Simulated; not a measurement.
## Ge₃N₄ under strain — quadrupolar parameters

The cell is a structure deposited in the COD, relaxed with PBE at fixed cell and then changed (z compressed by 1 %, ions relaxed).

```xyz
14
Lattice="0.0000 4.1546 4.1130 4.1546 0.0000 4.1130 4.1546 4.1546 0.0000" Properties=species:S:1:pos:R:3 pbc="T T T"
Ge    1.0386    1.0386    1.0283
Ge    1.0386    3.1159    3.0848
Ge    3.1159    3.1159    1.0283
Ge    3.1159    1.0386    3.0848
Ge    4.1546    4.1546    4.1130
Ge    6.2318    6.2318    6.1695
N     7.3406    7.3406    7.2602
N     3.0458    5.2633    5.2037
N     5.1231    5.1231    7.2602
N     5.2633    3.0458    5.2037
N     7.3406    5.1231    5.0789
N     3.0458    3.0458    3.0223
N     5.1231    7.3406    5.0789
N     5.2633    5.2633    3.0223
```

Atoms are numbered from 1 in the order listed; like atoms form one site, named after its first atom.

Method: Kohn–Sham DFT, PBE, plane waves and PAW, scalar-relativistic, 420 eV cutoff, Γ-centred 6×6×6 k-points, Fermi–Dirac smearing 0.02 eV.

Conventions: |V_zz| ≥ |V_yy| ≥ |V_xx|, η = (V_xx − V_yy)/V_zz, C_Q = eQV_zz/h.

⁷³Ge: I = 9/2, Q = -196.0 mb; ¹⁴N: I = 1, Q = 20.44 mb. Nuclear quadrupole moments: year-2017 set (Pyykkö).

Question: Which values are expected at the nuclei?

Answer: 

```json
{"site": "Ge1", "atoms (order as listed)": "1, 2, 3, 4", "first shell": "6 N at 2.00–2.01 Å", "V_zz (10²¹ V/m²)": "-0.92", "η": "0.23", "C_Q (MHz)": "4.35"}
{"site": "Ge5", "atoms (order as listed)": "5, 6", "first shell": "4 N at 1.91 Å", "V_zz (10²¹ V/m²)": "0.39", "η": "0.00", "C_Q (MHz)": "-1.83"}
{"site": "N", "atoms (order as listed)": "7, 8, 9, 10, 11, 12, …", "first shell": "4 Ge at 1.91–2.01 Å", "V_zz (10²¹ V/m²)": "4.21", "η": "0.02", "C_Q (MHz)": "2.08"}
```

An axis of threefold or higher order runs through Ge5, so V_zz lies along it and η is zero. At N V_zz points along its shortest bond, to Ge (within 1°).

The relaxation (3 steps) took 5.8 s of wall time (21 s of CPU time) and 0.8 GiB at its peak, on 4 threads of AMD EPYC 9R45 (Zen 5) (x86_64; 16 cores open to the job, memory cap 8.0 GiB, no GPU), a shared host with a load of 0.3 a core.
